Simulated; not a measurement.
## Stability checks on a candidate for CdCl2

It was reached by relaxing an invented guess, and it needn't be the stable form of this composition.

Level of theory: DFT PBE, scalar-relativistic, plane waves, PAW. Cutoff 420 eV, Γ-centred 4×4×2 mesh (12-atom cell), Gaussian smearing of 0.02 eV, no spin polarisation.

```cif
data_structure
_symmetry_space_group_name_H-M 'P 1'
_symmetry_Int_Tables_number 1
_cell_length_a 6.7103
_cell_length_b 6.7830
_cell_length_c 11.6096
_cell_angle_alpha 94.133
_cell_angle_beta 92.507
_cell_angle_gamma 118.052
_cell_volume 463.32
loop_
_atom_site_label
_atom_site_type_symbol
_atom_site_fract_x
_atom_site_fract_y
_atom_site_fract_z
_atom_site_occupancy
Cd1 Cd 0.28594 0.62805 0.06334 1
Cd2 Cd 0.72886 0.37995 0.56652 1
Cd3 Cd 0.38510 0.70329 0.43865 1
Cd4 Cd 0.61231 0.28257 0.93124 1
Cl1 Cl 0.21096 0.75665 0.25638 1
Cl2 Cl 0.96713 0.25725 0.97273 1
Cl3 Cl 0.28462 0.89567 0.92595 1
Cl4 Cl 0.62568 0.57059 0.08553 1
Cl5 Cl 0.46313 0.37948 0.40632 1
Cl6 Cl 0.75967 0.03049 0.51769 1
Cl7 Cl 0.12637 0.69479 0.59009 1
Cl8 Cl 0.55025 0.42122 0.74556 1
```

Energies over the elements count from the elements' standard structures at the same level (Cl₂ as a molecule), with no fitted energy shifts.

Question: These tests were run: energy against the elements; random kick, then relaxation without symmetry; phonons at Γ. What do they show?

Answer:

| test | result |
| --- | --- |
| energy against the elements | −1.095 eV/atom |
| random kick, then relaxation without symmetry | returns |
| phonons at Γ | lowest optical mode 8 cm⁻¹ |

It fails none of these tests. Whether a mixture of other phases lies lower isn't tested here. Phonons away from Γ weren't computed.

The kick test ran on a coarse mesh. The run for the phonons used a 4×4×2 k mesh.

Wall times, where recorded: PBE single point (12 atoms), 14 s; PBE cell relaxation (12 atoms), 42 s; PBE phonon run, 24 min. They ran on 4 threads of Arm Neoverse V1. Launch command: `dft run input.yaml --threads 4 --pin off --max-ram 8192MiB --backend cpu --events-out ev --progress --plain --runs-dir out`. This isn't a like-for-like benchmark. The hosts were shared, and the program was a development build.
